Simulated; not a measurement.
Level of theory: DFT, HSE06, scalar-relativistic, no spin polarisation; plane waves to 420 eV with PAW datasets, Γ-centred 6×6×6 mesh, 0.05 eV Gaussian smearing. The datasets are the program's generated set soft_2.

The calculation on XSb, where X is one element, gave:

```
Space group                                  : Fm-3m (No. 225)
Conventional cell                            : a = 6.340 Å, b = 6.340 Å, c = 6.340 Å, α = 90.00°, β = 90.00°, γ = 90.00°
Volume                                       : 31.86 Å³/atom
Band gap                                     : zero (metallic)
Density of states at the Fermi level         : about 0.6 states/(eV·atom)
f electrons (orthogonalised atomic orbitals) : X 0.41
Bulk modulus (Birch–Murnaghan)               : 87 GPa
Pressure derivative B0′                      : 4.4
```

Sites: X on 4b, Sb on 4a.

Problem. Which element is X?
A. Ra
B. Pa
C. Ac
D. Th

Solution. D. X is Th, so the compound is ThSb.

The start was a prototype's sites filled with these elements; the Crystallography Open Database holds the compound in this structure.

Spin–orbit coupling, which matters for such heavy elements, is left out. The cell is a metal with an odd number of electrons, and spin polarisation wasn't tried. Pressures of hybrids are less tightly converged. For a metal under a hybrid functional this mesh is coarse.

Cost: 5 of the runs behind this (HSE06 single point; inputs of 2 atoms) took 43 s to 4.5 min of wall time each (median 45 s), on 4 threads of Intel Xeon Platinum 8259CL (Skylake/Cascade Lake). Launch command: `dft run input.yaml --threads 4 --pin off --max-ram 8192MiB --backend cpu --events-out ev --progress --plain --runs-dir out`. The hosts were shared, and the program was a development build.
